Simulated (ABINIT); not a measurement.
Set up this calculation in ABINIT 10.8.3 (patched build), as the native input.

| Quantity | Value |
| --- | --- |
| Task | projected density of states |
| Functional | PBE |
| Potentials or basis | JTH PAW PBE v2.0 |
| Cutoff | 408 eV |
| k mesh | 6 × 6 × 6 |
| Occupations | fermi-dirac, width 0.05 eV |
| Spin | no spin polarisation |
| k mesh for the DOS | 8 × 8 × 8 |
| Fine-grid cutoff | 816.342 eV |
| Exchange and correlation inside the PAW spheres | full angular mesh (pawxcdev 0, this build's default; the released program takes 1) |

Crystal: Te2Br.

```xyz
3
Lattice="0.0000 3.6709 3.6709 3.6709 0.0000 3.6709 3.6709 3.6709 0.0000" Properties=species:S:1:pos:R:3 pbc="T T T"
Te    1.8354    1.8354    1.8354
Te    5.5063    5.5063    5.5063
Br    0.0000    0.0000    0.0000
```

The cell was built by a generator and needn't be a form met in nature.

The cell isn't the ideal one: cell taken from the last step of an earlier PBE relaxation by this program, which needn't have reached its minimum.

These files were run (other wordings do the same):

run.abi

```
# Datasets: ground state, then fixed potential
ndtset 2

# Pseudopotentials
pp_dirpath "./"
pseudos "Te.GGA_PBE-JTH.xml, Br.GGA_PBE-JTH.xml"

# Structure
acell 9.8103593896 9.8103593896 9.8103593896
rprim
     0.0000000000     0.7071067812     0.7071067812
     0.7071067812     0.0000000000     0.7071067812
     0.7071067812     0.7071067812     0.0000000000
ntypat 2
znucl 52 35
natom 3
typat 1 1 2
xred
     0.2500000000     0.2500000000     0.2500000000
     0.7500000000     0.7500000000     0.7500000000
     0.0000000000     0.0000000000     0.0000000000
chkprim 0
chksymtnons 0
tolsym 1.0e-6

# Plane-wave basis
ecut 15.0
pawecutdg 30.0

# Exchange and correlation
ixc 11

# Bands and occupations
occopt 3
tsmear 0.00183747

# SCF cycle
nstep 100

# Output
iomode 3
prtwf 0
prteig 0
prtebands 0
prtden1 1

# Dataset 1
kptopt1 1
ngkpt1 6 6 6
nshiftk1 1
shiftk1 0.0 0.0 0.0
nband1 14
tolvrs1 1.0e-9

# Dataset 2: density of states
iscf2 -3
getden2 1
nband2 16
nbdbuf2 2
tolwfr2 1.0e-10
kptopt2 1
ngkpt2 8 8 8
nshiftk2 1
shiftk2 0.0 0.0 0.0
prtdos2 3
dosdeltae2 0.02 eV
natsph 3
iatsph 1 2 3
```

Potentials or basis: JTH PAW PBE v2.0.

Launch:

```sh
$ abinit run.abi > log 2>&1
```

Results of the run:

```
Pressure                                              : 0.0 GPa
Band gap on the k mesh                                : none (metal or under the smearing width)
Valence electrons inside the program's atomic spheres : Te 2.95; Br 4.84
```

Caveat: an odd number of electrons without spin polarisation forces a metal; a magnetic or distorted state may lie lower.

Run time: 71 s on 1 thread of Arm Neoverse V1, on a shared host, peak memory 0.16 GiB.
